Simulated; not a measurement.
Method: DFT PBE, scalar-relativistic, plane waves, PAW. Cutoff 420 eV, Γ-centred meshes of about 0.25 Å⁻¹ or finer for metals and 0.3 Å⁻¹ for insulators (2π included), Gaussian smearing. No spin polarisation.

A search over trial structures of NaSi2P3 gave this relaxed cell.

```
Na Si P
1.0
    -1.83102    1.83102    9.67118
     1.83102   -1.83102    9.67118
     1.83102    1.83102   -9.67118
Na Si P
1 2 3
Direct
  0.00000 0.00000 0.00000
  0.32418 0.32418 0.00000
  0.67582 0.67582 0.00000
  0.25000 0.75000 0.50000
  0.61085 0.11085 0.50000
  0.88915 0.38915 0.50000
```

Question: Is it a true minimum?

Answer: As far as tested, yes. The phonons at Γ show no imaginary mode. (Phonon run: 12×12×12 k mesh, Gaussian smearing of 0.10 eV.) After random moves of the atoms it relaxes back. Other q points weren't tested. The optical modes at Γ run from 48 to 496 cm⁻¹. Around Na lie 4 P at 2.82 Å; Si is surrounded by 4 P at 2.22–2.33 Å; P on a site of symmetry -4m2 has 4 Si at 2.33 Å; P on a site of symmetry 2mm is surrounded by 2 Si at 2.22 Å and 2 Na at 2.82 Å.

Phonons of metals hang on the k mesh and the smearing.

Wall-clock times, where recorded: PBE cell relaxation (6 atoms), 2.1 min on one thread; PBE phonon run, 9.2 min on 3 threads. They ran on Intel Xeon 6975P-C (Granite Rapids). This isn't a like-for-like benchmark. The hosts were shared, and the program was a development build.
